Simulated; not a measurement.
# As$_{2}$Se$_{3}$: relaxed-ion elastic tensor

Theory: DFT PBE, scalar-relativistic, plane waves, PAW. Cutoff 420 eV, 12×12×4 k-points (Γ-centred), fixed occupations. No spin polarisation.

Relaxed structure:
```
As Se
1.0
     3.80836    0.00000    0.00000
    -1.90418    3.29813    0.00000
     0.00000    0.00000   10.23389
As Se
2 3
Cartesian
  1.9042 1.0994 8.4633
  0.0000 2.1988 1.7706
  0.0000 0.0000 0.0000
  1.9042 1.0994 3.2314
  0.0000 2.1988 7.0025
```

The cell was found from a structure generator's guess, not taken from experiment. No dispersion correction is applied, so modes and constants that involve weak contacts between layers, chains or molecules come out too soft.

(1) Give the relaxed-ion elastic constants (GPa, Voigt order xx yy zz yz xz xy, on the Cartesian axes of the cell above).

(2) Is the crystal stable against homogeneous strain?

(3) And the moduli of a polycrystal (Hill averages)?

## Answers

(1)
C11 = 89.6, C12 = 20.8, C13 = 2.0, C14 = -0.1, C22 = 89.6, C23 = 2.0, C24 = 0.1, C33 = 4.8, C44 = 1.0, C55 = 1.0, C56 = -0.1, C66 = 34.4 GPa; the others vanish.

(2) Yes: the least eigenvalue of the tensor is 1.0 GPa.

(3) B = 15 GPa, G = 10 GPa, E = 25 GPa, ν = 0.23.

The PBE elastic-constant run behind this (5 atoms in its input) took 11 min on one thread of AMD EPYC 9R45 (Zen 5), with a peak memory of 1 GiB. The command was `dft run input.yaml --threads 1 --pin off --max-ram 2560MiB --backend cpu --events-out ev --progress --plain --runs-dir out`. The host was shared, so the time is rough. The program was a development build.
